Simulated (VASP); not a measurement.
**H2Se: single point with PBE**

Slab: H2Se, a slab with vacuum.

```
CELL_PARAMETERS angstrom
-4.16702 0.00000 0.00000
-2.13428 3.72188 0.00000
0.00000 0.00000 -20.07721
ATOMIC_POSITIONS crystal
H 0.84052 0.80312 0.90234
H 0.65995 0.89840 0.69195
H 0.92734 0.02414 0.58894
H 0.01279 0.15003 0.87805
H 0.69723 0.39373 0.76449
H 0.27520 0.20190 0.52491
Se 0.67314 0.79518 0.84512
Se 0.38064 0.40522 0.68252
Se 0.93106 0.08471 0.49251
```

The cell was built by a generator and needn't be a form met in nature.

- Program: VASP 6.6.1
- Task: single point
- Functional: PBE
- Potentials or basis: VASP PAW PBE potentials, release 64 (H, Se)
- Cutoff: 520 eV
- k mesh: 4 × 4 × 1
- Occupations: fermi-dirac, width 0.05 eV
- Spin: no spin polarisation

| Property | Result |
| --- | --- |
| Largest force | 4.906 eV/Å |
| Band gap on the k mesh | 0.22 eV, indirect (least direct gap 0.24 eV) |

Forces on the atoms (eV/Å):
```
H   -1.795 -0.096 -3.296
H    0.167  2.665  0.360
H    0.174  0.411  2.800
H   -0.708  0.196  0.903
H    1.572  0.267  1.897
H    2.433 -0.478  1.354
Se   2.624 -0.217  2.517
Se  -1.947 -2.959 -2.331
Se  -2.521  0.210 -4.204
```

Levels at points of the mesh, in eV from the valence-band top:
```tsv
k point	band 8	band 9	band 10	band 11	band 12	band 13	band 14	band 15	band 16	band 17
(0.00, 0.00, 0.00)	-1.84	-1.37	-0.64	-0.25	-0.02	0.22	1.04	1.66	1.95	2.95
(0.50, 0.00, 0.00)	-2.78	-2.15	-1.08	-0.89	-0.53	0.98	1.67	1.97	3.18	3.89
(0.00, 0.50, 0.00)	-2.55	-2.35	-1.11	-0.83	-0.40	0.99	1.52	2.05	2.61	4.37
(0.50, 0.50, 0.00)	-3.07	-2.45	-0.99	-0.84	-0.21	0.96	1.64	1.97	3.07	3.86
```

Wall time 75 s on 1 thread of AMD EPYC 9R45 96-Core Processor (Zen 5) (shared host), peak memory 0.35 GiB.

Caveat: the k mesh is coarse (spacing up to 0.43 Å⁻¹), so the values aren't converged. PBE gaps usually lie below the measured ones, often by a third to a half.
